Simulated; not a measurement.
The cell is Al₃GaN₄, ordered on the wurtzite lattice (P3m1) with 8 atoms a cell; cell and atoms were relaxed with r2SCAN. It is trigonal, P3m1 (No. 156); a = 3.125 Å, c = 10.073 Å in the conventional setting, 10.65 Å³ an atom. Al has 4 N at 1.89–1.90 Å; Al has 4 N at 1.90 Å; Ga has 4 N at 1.92–1.97 Å; N has 4 Al at 1.90 Å; N has 1 Al at 1.90 Å and 3 Ga at 1.92 Å; N has 3 Al at 1.89 Å and 1 Ga at 1.97 Å.

```cif
data_structure
_symmetry_space_group_name_H-M 'P3m1'
_symmetry_Int_Tables_number 156
_cell_length_a 3.1251
_cell_length_b 3.1251
_cell_length_c 10.0734
_cell_angle_alpha 90.000
_cell_angle_beta 90.000
_cell_angle_gamma 120.000
_cell_volume 85.20
loop_
_atom_site_label
_atom_site_type_symbol
_atom_site_symmetry_multiplicity
_atom_site_Wyckoff_symbol
_atom_site_fract_x
_atom_site_fract_y
_atom_site_fract_z
_atom_site_occupancy
Al1 Al 1 b 0.33333 0.66667 0.00187 1
Al2 Al 1 b 0.33333 0.66667 0.49509 1
Al3 Al 1 c 0.66667 0.33333 0.24866 1
Ga1 Ga 1 c 0.66667 0.33333 0.74942 1
N1 N 1 b 0.33333 0.66667 0.19023 1
N2 N 1 b 0.33333 0.66667 0.68332 1
N3 N 1 c 0.66667 0.33333 0.43692 1
N4 N 1 c 0.66667 0.33333 0.94451 1
```

3 runs of the program on this cell differ in the functional (and in the settings that go with it). Levels are in eV from each run's valence top; v1 is the last filled band, c1 the first empty one.

Run A, mean stress 0.0 GPa (compression positive):

| point | v4 | v3 | v2 | v1 | c1 | c2 |
| --- | --- | --- | --- | --- | --- | --- |
| Γ | -0.73 | -0.20 | 0.00 | 0.00 | 3.91 | 6.05 |
| M | -1.85 | -1.74 | -1.58 | -0.94 | 5.36 | 5.64 |
| K | -2.75 | -2.72 | -1.23 | -1.12 | 5.46 | 7.59 |
| A | -0.67 | -0.67 | -0.01 | -0.01 | 4.60 | 5.33 |
| L | -1.63 | -1.45 | -1.29 | -1.14 | 5.07 | 5.52 |
| H | -1.96 | -1.92 | -1.84 | -1.77 | 6.19 | 6.42 |

Run B, mean stress -0.6 GPa (compression positive):

| point | v4 | v3 | v2 | v1 | c1 | c2 |
| --- | --- | --- | --- | --- | --- | --- |
| Γ | -0.76 | -0.19 | 0.00 | 0.00 | 5.42 | 7.63 |
| M | -1.94 | -1.84 | -1.66 | -1.00 | 6.82 | 7.08 |
| K | -2.93 | -2.91 | -1.31 | -1.16 | 6.87 | 9.19 |
| A | -0.69 | -0.69 | -0.01 | -0.01 | 6.19 | 6.81 |
| L | -1.73 | -1.52 | -1.36 | -1.21 | 6.52 | 6.94 |
| H | -2.10 | -2.02 | -1.94 | -1.89 | 7.63 | 7.88 |

Run C, mean stress -0.5 GPa (compression positive):

| point | v4 | v3 | v2 | v1 | c1 | c2 |
| --- | --- | --- | --- | --- | --- | --- |
| Γ | -0.75 | -0.19 | 0.00 | 0.00 | 4.70 | 6.89 |
| M | -1.93 | -1.83 | -1.65 | -0.99 | 6.08 | 6.34 |
| K | -2.91 | -2.89 | -1.29 | -1.16 | 6.13 | 8.43 |
| A | -0.68 | -0.68 | -0.01 | -0.01 | 5.46 | 6.07 |
| L | -1.71 | -1.51 | -1.35 | -1.20 | 5.78 | 6.20 |
| H | -2.08 | -2.00 | -1.92 | -1.87 | 6.89 | 7.13 |

**Question.** Match the runs to r2SCAN, HSE06, PBE0.

**Answer.** A is r2SCAN, B is PBE0, C is HSE06. In order of the gap: r2SCAN 3.91, HSE06 4.70, PBE0 5.42 eV. The stress vanishes for r2SCAN, which relaxed the cell.

Values at 0 K without nuclear motion; spin polarisation is off, and the phase may be a hypothetical one.

Spin-orbit coupling is left out.

The stress of a hybrid is loosely converged in these runs.

The meshes of the hybrids are coarse, so their gaps aren't converged to the digits shown.

Wall times with 8 atoms in the input: PBE band structure, 6.9 s; r2SCAN single point, 10 s; r2SCAN relaxation, 19 s; PBE relaxation, 38 s; PBE0 single point, 46 s; HSE06 single point, 47 s. They ran on 4 threads of Arm Neoverse V1. Launch command: `dft run input.yaml --threads 4 --pin off --max-ram 6451MiB --backend cpu --events-out ev --progress --plain --runs-dir out`. The times give a sense of scale, and aren't a controlled comparison. The hosts were shared, and the program was a development build.
